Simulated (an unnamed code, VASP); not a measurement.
**P in VASP and in the unnamed code**

```
CELL_PARAMETERS angstrom
-1.96328 1.96328 1.96328
1.96328 -1.96328 1.96328
1.96328 1.96328 -1.96328
ATOMIC_POSITIONS crystal
P 0.00000 0.00000 0.00000
```

Alike in both runs: task relaxation of cell and atoms; functional r2SCAN; k mesh 6 × 6 × 6; occupations gaussian, width 0.1 eV; no spin polarisation.

|  | VASP | unnamed code |
| --- | --- | --- |
| version | VASP 6.6.1 | unnamed code |
| potentials or method | VASP PAW PBE potentials, release 64 (P) | scalar-relativistic, plane waves, PAW |
| plane-wave cutoff (eV) | 600 | 500 |
| valence electrons in the cell | 5 | 5 |

|  | VASP | unnamed code | unnamed code less VASP |
| --- | --- | --- | --- |
| gap on the k mesh at the Fermi level, each at its own relaxed structure (eV) | none | none | - |
| relaxed volume (Å³/atom) | 13.93 | 13.91 | -0.022 |
| relaxed cell length with the largest relative difference (Å) | 2.625 | 2.624 | -0.0014 |
| energy change over the relaxation (meV/atom) | -1448 | -1449 | -1.6 |

A gap of «none» marks a metal or a gap that the smearing closes.

Caveats: the k mesh is coarse (spacing up to 0.38 Å⁻¹), so the values aren't converged; the volume moved by over 15 % (VASP); the PAW data sets were made with another functional, which shifts forces and pressure a little (VASP).
